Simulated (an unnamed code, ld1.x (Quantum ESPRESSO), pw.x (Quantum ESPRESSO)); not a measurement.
# From atom to crystal: RRKJ potential for Ti (Z = 22)

- Element: Ti (Z = 22)
- Generator: ld1.x (Quantum ESPRESSO) 7.5
- Type: norm-conserving RRKJ (Kleinman–Bylander form)
- Functional: PBE
- Relativity: scalar-relativistic
- Frozen core: [Ar]
- Valence charge: 4
- Reference configuration: 3d2 4s2 4p0
- Partial waves: 4s (bound): rc 2.75 bohr; 3d (bound): rc 1.20 bohr; 4f channel at 0.05 Ry: rc 2.95 bohr; 4p (bound, empty): rc 3.90 bohr
- Local potential: the p channel
- Core correction: Bessel-smoothed model core inside 0.70 bohr
- rho0: 0.001

Crystal test: sc Ti in pw.x 7.5, no spin, 12³ k-points, Fermi–Dirac smearing 0.01 Ry, cutoffs 135/540 Ry. The reference is all-electron LAPW (unnamed code) with the same functional, mesh and smearing; V0 and B0 come from Birch–Murnaghan fits to the pressures at five volumes. Errors are pseudo minus all-electron; Δ is the rms difference of the E(V) curves that follow from these fits, minima aligned, over ±6 % about the mean V0. Mesh and smearing are coarse, so the numbers serve the comparison and aren't converged zero-temperature values; the lattice is a test structure that the element need not adopt.

```csv
V (Å³/atom),P all-electron (GPa),P pseudo (GPa)
17.661,4.04,14.94
18.126,1.79,11.80
18.591,-0.22,8.97
19.056,-2.02,6.43
19.521,-3.63,4.13
```

All-electron: a0 = 2.647 Å (V0 = 18.54 Å³/atom), B0 = 76.8 GPa.

Pseudopotential: mean pressure error (GPa): +9.26. The pressure does not cross zero within the volumes sampled, so no fit is given. The largest radius (3.90 bohr) exceeds half the bond length (2.50 bohr), so the spheres overlap, which is one possible source of error among others. This is a poor potential for the solid. Note: ghost state, extra bound levels that the all-electron valence spectrum of the same l lacks: s at -3.5 eV. A true bound ghost makes a file unfit for plane-wave use. Atomic configuration tests: 2 of 7 tests not solved or not reliable. The logarithmic derivative shows an extra or strongly shifted pseudo pole above the reference energy (s near -0.27 Ry).

**Question.** At the middle volume, how do free energy and pressure move when the wave cutoff is lowered (ecutrho kept at four times it)?

**Answer.**

```json
{"cutoff (Ry)": "61", "shift of F (meV/atom)": "+2945.8", "shift of P (GPa)": "-77.86"}
{"cutoff (Ry)": "81", "shift of F (meV/atom)": "+448.1", "shift of P (GPa)": "-21.85"}
{"cutoff (Ry)": "108", "shift of F (meV/atom)": "+7.9", "shift of P (GPa)": "-1.04"}
```

The run at the middle volume (84 k-points, 6 iterations) took about 22 s on one core of a shared host (Neoverse-V1, 32 threads, 247 GiB, load 17).
